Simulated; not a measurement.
LuGeAu, a known structure type with other elements, at an estimated volume

```
Lu Au Ge
1.0
     4.40095    0.00000    0.00000
    -2.20047    3.81134    0.00000
     0.00000    0.00000    7.23251
Lu Au Ge
2 2 2
Direct
  0.00000 0.00000 0.96280
  0.00000 0.00000 0.46280
  0.33330 0.66670 0.25000
  0.66660 0.33330 0.75000
  0.33330 0.66670 0.67050
  0.66660 0.33330 0.17050
```

Method: PBEsol, no spin polarisation; PAW, plane waves to 420 eV, 9×9×5 Γ-centred mesh, fermi-dirac occupations (width 0.1 eV), atoms fixed.

Question: Describe some of the short contacts.

Answer: Au–Ge at 2.60 Å: least valence density 0.41 e/Å³ and ELF 0.40 there. Lu–Ge at 2.95 Å: least valence density 0.19 e/Å³ and ELF 0.16 there. Lu–Au at 2.97 Å: least valence density 0.23 e/Å³ and ELF 0.15 there. Both are smooth PAW fields, read partly inside the augmentation spheres.

Question: Give the Bader charges.

Answer: Bader charges in e: Lu +1.61, Ge -0.39, Au -1.23. In the mean Lu gives up most and Au takes most.

Question: What happens at the Fermi level?

Answer: It is a metal, with about 0.59 states/eV a cell as the mean within 0.25 eV of the Fermi level, mostly Lu d (51 %) and Ge p (21 %).

Question: Which atom feels the largest force, and which way?

Answer: The largest is on Au3 (and as large on other atoms): 0.19 eV/Å, components (0.00, 0.00, 0.19). It makes 103° with the line to a nearest neighbour, Ge6 at 2.60 Å.

Question: What is the formation energy?

Answer: -0.80 eV an atom against the elements' usual phases (free molecules for gases, crystals otherwise, with no correction for O₂ or N₂), so it is bound against them; other compounds may still compete. Relaxing would lower it.

Origin: a known structure type with other elements, at an estimated volume, so it need not be a known compound.

The run behind this (6 atoms in its input) needed 2.4 min of wall time on one thread (processor not recorded). The program was a development build.
